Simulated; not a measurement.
The system is PtS.

```xyz
2
Lattice="3.5288 0.0000 0.0000 -1.7644 3.0560 0.0000 0.0000 0.0000 3.4439" Properties=species:S:1:pos:R:3 pbc="T T T"
Pt    0.0000    0.0000    0.0000
S     1.7644    1.0187    1.7219
```

The cell comes from a database or a generator and needn't be the stable form of this composition.

- Program: an electronic-structure code
- Task: relaxation of cell and atoms
- Functional: HSE06
- Potentials or basis: built-in PAW
- Cutoff: 420 eV (not typed: the program's choice for these potentials)
- k mesh: 5 × 5 × 4
- Occupations: fermi-dirac, width 0.05 eV
- Spin: no spin polarisation

At the start: volume 18.57 Å³/atom.

Task: Where does the relaxation end?

Result: It ends after 6 steps and the volume is 16.24 Å³/atom (-12.5 %); space group P-6m2 (No. 187, to 0.05 Å).

The path:
```tsv
step	energy change (eV)	largest force (eV/Å)	volume (Å³)
1	0.0000	0.0000	37.14
2	-0.2791	0.0000	32.70
3	-0.2824	0.0000	32.29
4	-0.2834	0.0000	32.44
5	-0.2835	0.0000	32.49
6	-0.2822	0.0000	32.49
```

Final structure:
```cif
data_structure
_symmetry_space_group_name_H-M 'P 1'
_symmetry_Int_Tables_number 1
_cell_length_a 3.4225
_cell_length_b 3.4225
_cell_length_c 3.2025
_cell_angle_alpha 90.000
_cell_angle_beta 90.000
_cell_angle_gamma 120.000
_cell_volume 32.49
loop_
_atom_site_label
_atom_site_type_symbol
_atom_site_fract_x
_atom_site_fract_y
_atom_site_fract_z
_atom_site_occupancy
Pt1 Pt 0.00000 0.00000 0.00000 1
S1 S 0.66667 0.33333 0.50000 1
```

Caveat: the k mesh is coarse (spacing up to 0.46 Å⁻¹), so the values aren't converged, least of all with exact exchange; the plane-wave basis is chosen anew once the cell has moved, so the energies of steps on either side of that aren't comparable; the PAW data sets come from PBE, with cores solved anew for the run's functional, which leaves a small shift of forces and pressure.

Time and hardware: the HSE06 cell relaxation behind this (2 atoms in its input) took 33 s on one NVIDIA H100 GPU, with 2 threads of AMD EPYC 7R13 (Zen 3). The host was shared with other jobs. The program was a development build.
